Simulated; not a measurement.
Computed with DFT PBE, scalar-relativistic, plane waves, PAW. All cells share a 420 eV cutoff and Γ-centred k meshes spaced about 0.3 Å⁻¹ or finer (0.25 for metals, 2π included). No spin polarisation.

All energies are static (0 K, no zero-point motion).

Compare these two cells of Ta2SiI2O, each relaxed at this level.

A. Space group Immm (No. 71), orthorhombic, a = 3.963 Å, b = 6.927 Å, c = 12.635 Å. Ta is surrounded by 1 O at 1.93 Å, 2 Si at 2.50 Å, 2 I at 2.88 Å and 1 Ta at 3.06 Å; around Si lie 4 Ta at 2.50 Å and 4 I at 3.14 Å; I has 2 Ta at 2.88 Å and 2 Si at 3.14 Å; O is surrounded by 2 Ta at 1.93 Å.

B. Space group Cmmm (No. 65), orthorhombic, a = 7.508 Å, b = 10.208 Å, c = 3.524 Å. Around Ta lie 1 O at 1.95 Å, 2 Si at 2.53 Å and 4 I at 3.10 Å; around Si lie 4 Ta at 2.53 Å and 4 I at 3.17 Å; I has 4 Ta at 3.10 Å, 2 Si at 3.17 Å, 2 I at 3.52 Å, 4 O at 3.63 Å and 2 I at 3.75 Å; O is surrounded by 2 Ta at 1.95 Å, 2 O at 3.52 Å and 8 I at 3.63 Å.

**Question.** Which form is favoured at zero pressure, and by what margin per atom?

**Answer.** B is lower, by 51 meV/atom. A has space group Immm (No. 71), 28.9 Å³/atom and no gap on its mesh; B has space group Cmmm (No. 65), 22.5 Å³/atom and no gap. The shortest distance is 1.93 Å (Ta–O) in A and 1.95 Å (Ta–O) in B. Both come from trial cells of a structure search, whose lowest cell (I4mm, 26.6 Å³/atom) lies 0.39 eV/atom below the lower of the two.

Weakly bound directions are ill-defined at this level, which has no dispersion term (Immm), and this can change margins and order among such cells. Spin–orbit coupling, which can matter for I and Ta, is left out. Trial moments fell under 0.15 μB along the way in Immm and Cmmm; another start might hold them. Cells relaxed within their symmetry can be saddle points. Some types were kept out of the candidates beforehand, so the set may lack a known form.

Wall times with 6 atoms in the input, where recorded: PBE single point (4 runs), 39 to 96 s each; PBE cell relaxation (3 runs), 1.8 to 14 min each. They ran on one thread of Intel Xeon at 2.7 GHz. Launch command: `dft run input.yaml --threads 1 --pin off --max-ram 2560MiB --backend cpu --events-out ev --progress --plain --runs-dir out`. This isn't a like-for-like benchmark. The hosts were shared, so the times are rough. The program was a development build.
